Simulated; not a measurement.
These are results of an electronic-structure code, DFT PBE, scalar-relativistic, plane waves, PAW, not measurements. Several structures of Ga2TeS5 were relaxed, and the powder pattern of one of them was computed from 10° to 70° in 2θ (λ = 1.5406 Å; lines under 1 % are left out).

Cu Kα1 powder pattern (kinematic, no thermal factors).
| 2θ (°) | relative intensity |
| --- | --- |
| 15.47 | 3 |
| 18.97 | 50 |
| 21.95 | 98 |
| 29.17 | 38 |
| 31.20 | 6 |
| 31.24 | 57 |
| 35.01 | 64 |
| 35.04 | 7 |
| 36.80 | 9 |
| 43.26 | 15 |
| 44.77 | 12 |
| 47.62 | 100 |
| 47.64 | 1 |
| 48.97 | 4 |
| 49.03 | 10 |
| 50.39 | 38 |
| 54.27 | 6 |
| 58.05 | 9 |
| 59.24 | 2 |
| 59.29 | 1 |
| 60.47 | 2 |
| 63.97 | 5 |
| 64.01 | 6 |
| 65.08 | 6 |
| 65.17 | 7 |
| 67.41 | 20 |
| 68.50 | 4 |
| 69.58 | 8 |
| 69.67 | 7 |

Problem. Which structure gives it?
A.

```
Ga Te S
1.0
    -4.12095    4.12095    3.11413
     4.12095   -4.12095    3.11413
     4.12095    4.12095   -3.11413
Ga Te S
2 1 5
Cartesian
  4.1210 0.0000 1.5838
  0.0000 4.1210 1.5838
  0.0000 0.0000 6.0189
  0.9173 5.5732 0.0241
  1.4522 3.2037 3.1382
  2.6687 0.9173 0.0241
  3.2037 -1.4522 3.1382
  0.0000 0.0000 3.7966
```

B.

```
Ga Te S
1.0
    -4.04579    4.04579    2.86431
     4.04579   -4.04579    2.86431
     4.04579    4.04579   -2.86431
Ga Te S
2 1 5
Direct
  0.25000 0.75000 0.50000
  0.75000 0.25000 0.50000
  0.00000 0.00000 0.00000
  0.12703 0.68369 0.81072
  0.68369 0.87297 0.55666
  0.31631 0.12703 0.44334
  0.87297 0.31631 0.18928
  0.50000 0.50000 0.00000
```

C.

```
Ga Te S
1.0
     3.71351    0.00000    0.00000
    -1.85675    3.21599    0.00000
     0.00000    0.00000   16.79779
Ga Te S
2 1 5
Cartesian
  0.0000 2.1440 5.0537
  1.8568 1.0720 1.3050
  0.0000 2.1440 11.5663
  1.8568 1.0720 6.0655
  0.0000 2.1440 2.8265
  0.0000 0.0000 0.1838
  0.0000 0.0000 9.9667
  1.8568 1.0720 13.1571
```

Solution. B. Its strongest line, at 2θ = 47.62°, has d = λ/(2 sin θ) = 1.908 Å and is the (3 1 2) reflection of the conventional I4/m cell with a = 8.092 Å, c = 5.729 Å. The others have their strongest lines at 21.5° (A); 10.5° (C).

The cells needn't be stable.
